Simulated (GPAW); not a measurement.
# CuO (Pm-3m) in GPAW: a series of runs

One crystal, CuO, is run at these levels: PBE, optB88-vdW, TPSS; tasks: band structure, equation of state.

All numbers are computed with GPAW 26.7.0; they aren't measurements. Logs are shortened: lines on timing, memory, paths and dates and some standing lists are left out, and cuts for length are marked. The log counts tension as positive stress, the text compression.

### 1 Starting point

It takes space group Pm-3m (No. 221, cubic). The conventional cell has a = 2.553 Å, b = 2.553 Å, c = 2.553 Å, α = 90.00°, β = 90.00°, γ = 90.00°. Around Cu (site symmetry m-3m) lie 8 O at 2.21 Å. O (site symmetry m-3m) has 8 Cu at 2.21 Å as nearest neighbours.

Measurements of this composition are mostly on another form, of space group No. 15.

### 2 Band structure, PBE

File run.py:

```python
from ase.dft.bandgap import bandgap
from ase.io import read, write
from gpaw import GPAW

atoms = read('CuO.cif')

calc = GPAW(mode='lcao',
            h=0.16,
            basis='dz(dzp)',
            xc='PBE',
            kpts={'size': (8, 8, 8), 'gamma': True},
            occupations={'name': 'fermi-dirac', 'width': 0.05},
            convergence={'density': 1e-05, 'energy': 1e-05},
            maxiter=150,
            txt='gpaw.txt')
atoms.calc = calc
energy = atoms.get_potential_energy()
forces = atoms.get_forces()
calc.write('gs.gpw')
write('result.traj', atoms)
print(f'Energy: {energy:.6f} eV')
print('Forces (eV/A):')
print(forces.round(4))
print('Fermi level:', round(calc.get_fermi_level(), 4), 'eV')
print(f'Gap: {bandgap(calc)[0]:.4f} eV, direct: {bandgap(calc, direct=True)[0]:.4f} eV')

path = atoms.cell.bandpath('GXMGRX,MR', npoints=80, eps=1e-4)
bs_calc = calc.fixed_density(kpts=path, symmetry='off', txt='bands.txt')
bs = bs_calc.band_structure()
bs.write('bs.json')
print(f'Gap on the path: {bandgap(bs_calc)[0]:.4f} eV')
```

File CuO.cif:

```cif
data_CuO
_cell_length_a 2.55255061
_cell_length_b 2.55255061
_cell_length_c 2.55255061
_cell_angle_alpha 90.00000000
_cell_angle_beta 90.00000000
_cell_angle_gamma 90.00000000
_space_group_name_H-M_alt 'P1'
_space_group_name_Hall 'P 1'
_space_group_IT_number 1
loop_
_space_group_symop_operation_xyz
'x,y,z'
loop_
_atom_site_label
_atom_site_type_symbol
_atom_site_symmetry_multiplicity
_atom_site_Wyckoff_symbol
_atom_site_fract_x
_atom_site_fract_y
_atom_site_fract_z
_atom_site_occupancy
Cu1 Cu 1 a 0.0000000000 0.0000000000 0.0000000000 1
O1 O 1 a 0.5000000000 0.5000000000 0.5000000000 1
```

Potentials or basis: GPAW PAW data sets (gpaw-data 1.2.1), lcao:dz(dzp).

The run is started by

```bash
OMP_NUM_THREADS=1 python run.py
```

gpaw.txt:

```text
__  _  _
 | _ |_)|_||  |
 |__||  | ||/\| - 26.7.0

Input parameters:
  mode=LCAO(),
  basis={'default': 'dz(dzp)'},
  convergence={'density': 1e-05, 'energy': 1e-05},
  h=0.16,
  kpts=MonkhorstPack(size=(8, 8, 8), gamma=True),
  maxiter=150,
  occupations=Occupations(name='fermi-dirac', width=0.05),
  xc=XC(name='PBE')
   .-----.
  /|     |
 * |     |
 | .-O---.
 |/     /
 Cu----*

Atoms  # Å, Bohr magnetons
|   | symbol |        x |        y |        z |    initial magnetic moments |
|---|--------|----------|----------|----------|-----------------------------|
| 0 |     Cu | 0.000000 | 0.000000 | 0.000000 | ( 0.0000,  0.0000,  0.0000) |
| 1 |      O | 1.276275 | 1.276275 | 1.276275 | ( 0.0000,  0.0000,  0.0000) |

Unit cell  # Å
| periodic |        x |        y |        z |  lengths |    angles |
|----------|----------|----------|----------|----------|-----------|
|      yes | 2.552551 | 0.000000 | 0.000000 | 2.552551 | 90.000000 |
|      yes | 0.000000 | 2.552551 | 0.000000 | 2.552551 | 90.000000 |
|      yes | 0.000000 | 0.000000 | 2.552551 | 2.552551 | 90.000000 |

Number of symmetries: 48
Symmetry operations  # r_c * U_cc + t_c -> r_c
|    | kind |            matrix            |
|----|------|------------------------------|
|  0 |  E   |  1, 0, 0,  0, 1, 0,  0, 0, 1 |
|  1 |  σ   |  1, 0, 0,  0, 1, 0,  0, 0,-1 |
|  2 |  σ   |  1, 0, 0,  0, 0, 1,  0, 1, 0 |
|  3 |  C4  |  1, 0, 0,  0, 0, 1,  0,-1, 0 |
|  4 |  C4  |  1, 0, 0,  0, 0,-1,  0, 1, 0 |
|  5 |  σ   |  1, 0, 0,  0, 0,-1,  0,-1, 0 |
|  6 |  σ   |  1, 0, 0,  0,-1, 0,  0, 0, 1 |
|  7 |  C2  |  1, 0, 0,  0,-1, 0,  0, 0,-1 |
|  8 |  σ   |  0, 1, 0,  1, 0, 0,  0, 0, 1 |
|  9 |  C2  |  0, 1, 0,  1, 0, 0,  0, 0,-1 |
| 10 |  C3  |  0, 1, 0,  0, 0, 1,  1, 0, 0 |
| 11 |  S6  |  0, 1, 0,  0, 0, 1, -1, 0, 0 |
| 12 |  S6  |  0, 1, 0,  0, 0,-1,  1, 0, 0 |
| 13 |  C3  |  0, 1, 0,  0, 0,-1, -1, 0, 0 |
| 14 |  C4  |  0, 1, 0, -1, 0, 0,  0, 0, 1 |
| 15 |  S4  |  0, 1, 0, -1, 0, 0,  0, 0,-1 |
| 16 |  C3  |  0, 0, 1,  1, 0, 0,  0, 1, 0 |
[... 17 lines left out ...]
| 34 |  S6  |  0,-1, 0,  0, 0, 1,  1, 0, 0 |
| 35 |  C3  |  0,-1, 0,  0, 0, 1, -1, 0, 0 |
| 36 |  C3  |  0,-1, 0,  0, 0,-1,  1, 0, 0 |
| 37 |  S6  |  0,-1, 0,  0, 0,-1, -1, 0, 0 |
| 38 |  σ   |  0,-1, 0, -1, 0, 0,  0, 0, 1 |
| 39 |  C2  |  0,-1, 0, -1, 0, 0,  0, 0,-1 |
| 40 |  σ   | -1, 0, 0,  0, 1, 0,  0, 0, 1 |
| 41 |  C2  | -1, 0, 0,  0, 1, 0,  0, 0,-1 |
| 42 |  C2  | -1, 0, 0,  0, 0, 1,  0, 1, 0 |
| 43 |  S4  | -1, 0, 0,  0, 0, 1,  0,-1, 0 |
| 44 |  S4  | -1, 0, 0,  0, 0,-1,  0, 1, 0 |
| 45 |  C2  | -1, 0, 0,  0, 0,-1,  0,-1, 0 |
| 46 |  C2  | -1, 0, 0,  0,-1, 0,  0, 0, 1 |
| 47 |  i   | -1, 0, 0,  0,-1, 0,  0, 0,-1 |

BZ-sampling:
  Number of BZ points: 512
  Number of IBZ points: 35

  Monkhorst-Pack size: [8, 8, 8]
  Monkhorst-Pack shift: [0.0625, 0.0625, 0.0625]

K-points  # in reciprocal-cell coordinates
|     |                                coordinates |     weight |
|-----|--------------------------------------------|------------|
|   0 | (  0.00000000,   0.00000000,   0.00000000) | 0.00195312 |
|   1 | (  0.12500000,   0.00000000,   0.00000000) | 0.01171875 |
|   2 | (  0.12500000,   0.12500000,   0.00000000) | 0.02343750 |
|   3 | (  0.12500000,   0.12500000,   0.12500000) | 0.01562500 |
|   4 | (  0.25000000,   0.00000000,   0.00000000) | 0.01171875 |
|   5 | (  0.25000000,   0.12500000,   0.00000000) | 0.04687500 |
|   6 | (  0.25000000,   0.12500000,   0.12500000) | 0.04687500 |
|   7 | (  0.25000000,   0.25000000,   0.00000000) | 0.02343750 |
|   8 | (  0.25000000,   0.25000000,   0.12500000) | 0.04687500 |
|   9 | (  0.25000000,   0.25000000,   0.25000000) | 0.01562500 |
| ... |                                            |            |
|  34 | (  0.50000000,   0.50000000,   0.50000000) | 0.00195312 |

basis functions: 20
Spin-components: 1 (collinear spins)
Bands:           13
Projectors:      11
Spin-degeneracy: 2
Datatype:        <class 'complex'>

Parallelization:
  kpt:    1
  domain: 1
  band:   1

Density:
  Valence electrons: 17.0
  Components: 1
  Grid points: [16 16 16]
  Charge: 0.0  # |e|

Potential:
  Grid points: [16 16 16]

species:
  Cu:
    name:    Copper
    Z:       29.0
    valence: 11
    core:    18
    charge:  0.0  # [|e|]
    compensation charges:
      type: gauss
      rc: 0.33  # [Å]
      lmax: 2
    cutoffs:
      filter: 2.06  # [Å]
      core: 2.43  # [Å]
    projectors
    | kind |    occ | energy [eV] | rcut [Å] |
    |------|--------|-------------|----------|
    |   4s |  1.000 |      -4.609 |    1.164 |
    |   4p |  0.000 |      -0.698 |    1.164 |
    |   3d | 10.000 |      -5.039 |    1.058 |
    |    s |        |      22.603 |    1.164 |
    |    p |        |      26.513 |    1.164 |
    |    d |        |      22.172 |    1.058 |

    LCAO basis set for Cu:
      Name: dz(dzp)
      File: <dir>
      Number of radial functions: 4
[... 109 lines left out ...]
| 16 |  C3  |  0, 0, 1,  1, 0, 0,  0, 1, 0 |
[... 17 lines left out ...]
| 34 |  S6  |  0,-1, 0,  0, 0, 1,  1, 0, 0 |
| 35 |  C3  |  0,-1, 0,  0, 0, 1, -1, 0, 0 |
| 36 |  C3  |  0,-1, 0,  0, 0,-1,  1, 0, 0 |
| 37 |  S6  |  0,-1, 0,  0, 0,-1, -1, 0, 0 |
| 38 |  σ   |  0,-1, 0, -1, 0, 0,  0, 0, 1 |
| 39 |  C2  |  0,-1, 0, -1, 0, 0,  0, 0,-1 |
| 40 |  σ   | -1, 0, 0,  0, 1, 0,  0, 0, 1 |
| 41 |  C2  | -1, 0, 0,  0, 1, 0,  0, 0,-1 |
| 42 |  C2  | -1, 0, 0,  0, 0, 1,  0, 1, 0 |
| 43 |  S4  | -1, 0, 0,  0, 0, 1,  0,-1, 0 |
| 44 |  S4  | -1, 0, 0,  0, 0,-1,  0, 1, 0 |
| 45 |  C2  | -1, 0, 0,  0, 0,-1,  0,-1, 0 |
| 46 |  C2  | -1, 0, 0,  0,-1, 0,  0, 0, 1 |
| 47 |  i   | -1, 0, 0,  0,-1, 0,  0, 0,-1 |

BZ-sampling:
  Number of BZ points: 512
  Number of IBZ points: 35

  Monkhorst-Pack size: [8, 8, 8]
  Monkhorst-Pack shift: [0.0625, 0.0625, 0.0625]

K-points  # in reciprocal-cell coordinates
|     |                                coordinates |     weight |
|-----|--------------------------------------------|------------|
|   0 | (  0.00000000,   0.00000000,   0.00000000) | 0.00195312 |
|   1 | (  0.12500000,   0.00000000,   0.00000000) | 0.01171875 |
|   2 | (  0.12500000,   0.12500000,   0.00000000) | 0.02343750 |
|   3 | (  0.12500000,   0.12500000,   0.12500000) | 0.01562500 |
|   4 | (  0.25000000,   0.00000000,   0.00000000) | 0.01171875 |
|   5 | (  0.25000000,   0.12500000,   0.00000000) | 0.04687500 |
|   6 | (  0.25000000,   0.12500000,   0.12500000) | 0.04687500 |
|   7 | (  0.25000000,   0.25000000,   0.00000000) | 0.02343750 |
|   8 | (  0.25000000,   0.25000000,   0.12500000) | 0.04687500 |
|   9 | (  0.25000000,   0.25000000,   0.25000000) | 0.01562500 |
| ... |                                            |            |
|  34 | (  0.50000000,   0.50000000,   0.50000000) | 0.00195312 |

basis functions: 20
Spin-components: 1 (collinear spins)
Bands:           13
Projectors:      11
Spin-degeneracy: 2
Datatype:        <class 'complex'>

Parallelization:
  kpt:    1
  domain: 1
  band:   1

Density:
  Valence electrons: 17.0
  Components: 1
  Grid points: [16 16 16]
  Charge: 0.0  # |e|

Potential:
  Grid points: [16 16 16]

species:
  Cu:
    name:    Copper
    Z:       29.0
    valence: 11
    core:    18
    charge:  0.0  # [|e|]
    compensation charges:
      type: gauss
      rc: 0.33  # [Å]
      lmax: 2
    cutoffs:
      filter: 2.06  # [Å]
      core: 2.43  # [Å]
    projectors
    | kind |    occ | energy [eV] | rcut [Å] |
    |------|--------|-------------|----------|
    |   4s |  1.000 |      -4.609 |    1.164 |
    |   4p |  0.000 |      -0.698 |    1.164 |
    |   3d | 10.000 |      -5.039 |    1.058 |
    |    s |        |      22.603 |    1.164 |
    |    p |        |      26.513 |    1.164 |
    |    d |        |      22.172 |    1.058 |

    LCAO basis set for Cu:
      Name: dz(dzp)
      File: <dir>
      Number of radial functions: 4
      Number of spherical harmonics: 12
        l=0, rc=8.9688 Bohr: 4s-sz confined orbital
        l=2, rc=5.1719 Bohr: 3d-sz confined orbital
        l=0, rc=5.3281 Bohr: 4s-dz split-valence wave
        l=2, rc=3.1406 Bohr: 3d-dz split-valence wave
      Number of RI-basis functions 0

  O:
    name:    Oxygen
    Z:       8.0
    valence: 6
    core:    2
    charge:  0.0  # [|e|]
    compensation charges:
      type: gauss
      rc: 0.21  # [Å]
      lmax: 2
    cutoffs:
      filter: 1.17  # [Å]
      core: 0.83  # [Å]
    projectors
    | kind |    occ | energy [eV] | rcut [Å] |
    |------|--------|-------------|----------|
    |   2s |  2.000 |     -23.961 |    0.688 |
    |   2p |  4.000 |      -9.029 |    0.598 |
    |    s |        |       3.251 |    0.688 |
    |    p |        |      18.182 |    0.598 |
    |    d |        |       0.000 |    0.619 |

    LCAO basis set for O:
      Name: dz(dzp)
      File: <dir>
      Number of radial functions: 4
      Number of spherical harmonics: 8
        l=0, rc=4.3438 Bohr: 2s-sz confined orbital
        l=1, rc=5.3906 Bohr: 2p-sz confined orbital
        l=0, rc=2.2969 Bohr: 2s-dz split-valence wave
        l=1, rc=2.8906 Bohr: 2p-dz split-valence wave
      Number of RI-basis functions 0

Reference energy: -47062.304142  # eV

eigensolver:
  <gpaw.new.lcao.eigensolver.LCAOEigensolver object>
density mixing:
  MSR1-Mixer
  Pratt-step length: 0.05
  Maximum mixing coefficient: 0.75
  Old densities: 10
  SVD Regularization: 0.005
  Good broyden scale: 1.0
  Trust region scale: 1.0
  Backstep threshold: 4.0
  History deletion threshold: 6.0
  Fourier metric: weight=20.0, sigma=0.015

occupation numbers:
  Fermi-Dirac:
    width: 0.0500  # eV

FastPoissonSolver using
    Stencil: 6*3+1=19 point O(h^6) finite-difference Laplacian
    FFT axes: [np.int64(0), np.int64(1), np.int64(2)]
    FST axes: []

xc functional:
  name: PBE with 2 nearest neighbor stencil
interpolation: tri-quintic # 5. degree polynomial

convergence criteria:
- Maximum integral of absolute [dens]ity change: 1e-05 electrons / valence electron
- Maximum [total energy] change in last 3 cyles: 1e-05 eV / valence electron
- Maximum integral of absolute [eigenst]ate change: 4e-08 eV^2 / valence electron
maximum number of iterations: 150

SCF iterations
|iter     | |      energy | eigst |  dens |
|---------|-|-------------|-------|-------|
|iter:   1| |   -9.649252 |      c|       |
|iter:   2| |   -8.898213 |      c| -0.98 |
|iter:   3| |   -7.855329 |      c| -1.08 |
|iter:   4| |   -7.834884 |      c| -1.66 |
|iter:   5| |   -7.817363 |      c| -1.83 |
|iter:   6| |   -7.816814 |      c| -2.56 |
|iter:   7| |   -7.816596 |      c| -2.98 |
|iter:   8| |   -7.816609 |      c| -3.88 |
|iter:   9| |   -7.816606c|      c| -4.50 |
|iter:  10| |   -7.816607c|      c| -4.93 |
|iter:  11| |   -7.816607c|      c| -6.57c|

Converged in 11 steps
Energy contributions relative to reference atoms: (reference = -47062.304142)

Energy contributions:
  Kinetic:          -0.199587
  Coulomb:           0.789597
  Zero:              0.126097
  External:          0.000000
  Xc:               -8.521540
  Entropy:          -0.022347
  Spinorbit:         0.000000
  ----------------------------
  Free energy:      -7.827780
  Extrapolated:     -7.816607

dipole moment: (-5.467392, -5.467392, -5.467392)  # |e|*Ang

Fermi level: 8.725
Eigenvalues  # (at kpt = [0.000, 0.000, 0.000])
| band index |      eig [eV] | occ [0-2] |
|------------|---------------|-----------|
|          0 |       -11.397 |     2.000 |
|          1 |         4.999 |     2.000 |
|          2 |         4.999 |     2.000 |
|          3 |         6.674 |     2.000 |
|          4 |         6.674 |     2.000 |
|          5 |         6.674 |     2.000 |
|          6 |         6.867 |     2.000 |
|          7 |         6.867 |     2.000 |
|          8 |         6.867 |     2.000 |
|          9 |         9.990 |     0.000 |
|         10 |        27.443 |     0.000 |
|         11 |        27.443 |     0.000 |
|         12 |        32.905 |     0.000 |

No gap
No difference between direct/indirect transitions

Forces  # eV/Ang
|        x |        y |        z |
|----------|----------|----------|
| -0.00000 | -0.00000 | -0.00000 |  # Cu   0
|  0.00000 |  0.00000 |  0.00000 |  # O    1

# Writing to gs.gpw (mode='')
```

Run time: 75 s. Hardware: 1 thread of Intel Xeon Platinum 8259CL at 2.50GHz (Skylake/Cascade Lake), shared host; peak memory 0.17 GiB.

These settings aren't checked as converged: the numbers below hold their error.

Results:

```
Free energy             : -7.8278 eV
Band gap along the path : none (metal or under the smearing width)
```

Caveat: the real-space grid adds noise to forces; the basis of atomic orbitals isn't converged, which shifts pressures, moduli and gaps; an odd number of electrons without spin polarisation forces a metal; a magnetic or distorted state may lie lower; the run has no spin polarisation; semilocal functionals often make such compounds metallic where correlation or magnetic order opens a gap, which also shifts bond lengths.

(Part 1 of 3 ends here.)
